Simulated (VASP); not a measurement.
The system is GdS.

```
Gd S
1.0
     0.00000    2.80646    2.80646
     2.80646    0.00000    2.80646
     2.80646    2.80646    0.00000
Gd S
1 1
Direct
  0.50000 0.50000 0.50000
  0.00000 0.00000 0.00000
```

The cell comes from a database or a generator and needn't be the stable form of this composition.

Base run:

| Property | Result |
| --- | --- |
| Program | VASP 6.6.1 |
| Functional | PBE |
| Potentials or basis | VASP PAW PBE potentials, release 64 (Gd, S) |
| Cutoff | 520 eV |
| k mesh | 6 × 6 × 6 |
| Occupations | gaussian, width 0.05 eV |
| Spin | collinear spin, ferromagnetic start |
| Starting moments | [7.0, 0.0] μB |
| Fixed moment | 4 μB |
| Hubbard terms | Gd f U = 5 eV |

Its results: pressure 7.1 GPa; site moments Gd +6.07; S -0.58 μB.

**Question.** The run is repeated on the same cell with these changes: hubbard terms from Gd f U = 5 eV to Gd f U = 4 eV; further incar settings from ALGO = Normal; EDIFF = 1e-07 to ALGO = Normal; EDIFF = 1e-06. What comes out?

**Answer.** Pressure 5.7 GPa; site moments Gd +5.97; S -0.55 μB.

Caveats: the moment is held away from its start; the total moment is fixed, so each spin has its own Fermi level; a cell with one magnetic atom can't hold antiferromagnetic order, which such compounds often take.

Run times: of two timed runs behind this (PBE+U single point; inputs of 2 atoms), the shorter took 39 s of wall time and the longer 42 s, on one MPI rank of Intel Xeon Platinum 8559C (Emerald Rapids). Launch command: `mpirun -np 1 vasp_std > vasp.out`. The hosts were shared with other jobs.
